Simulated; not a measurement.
## Mn, omega (AlB2-type): geometry optimisation

Level of theory: DFT, RPBE, plane waves (420 eV) with PAW, scalar-relativistic. (PAW data from PBE, frozen cores regenerated.)

k-point mesh 9×9×13, Fermi-Dirac smearing 0.1 eV, no spin polarisation. Cell and atoms relax.

Starting structure:

```xyz
3
Lattice="4.0493 0.0000 0.0000 -2.0247 3.5068 0.0000 0.0000 0.0000 2.4822" Properties=species:S:1:pos:R:3 pbc="T T T"
Mn    0.0000    0.0000    0.0000
Mn    0.0000    2.3379    1.2411
Mn    2.0247    1.1689    1.2411
```

Problem. What cell does the relaxation end in?

Solution. P6/mmm with a = 3.934 Å, c = 2.466 Å (c/a = 0.627); 11.02 Å³ per atom against 11.75 at the start (-6.2 %).

Problem. How much energy does the relaxation gain?

Solution. 38.8 meV per atom.

Spin polarisation is off here; a magnetic state may lie lower.

Cost: the RPBE relaxation behind this (3 atoms in its input) took 6.2 s (wall time) on 2 threads of Intel Xeon 6975P-C (Granite Rapids). The host was shared with other jobs. The program was a development build.
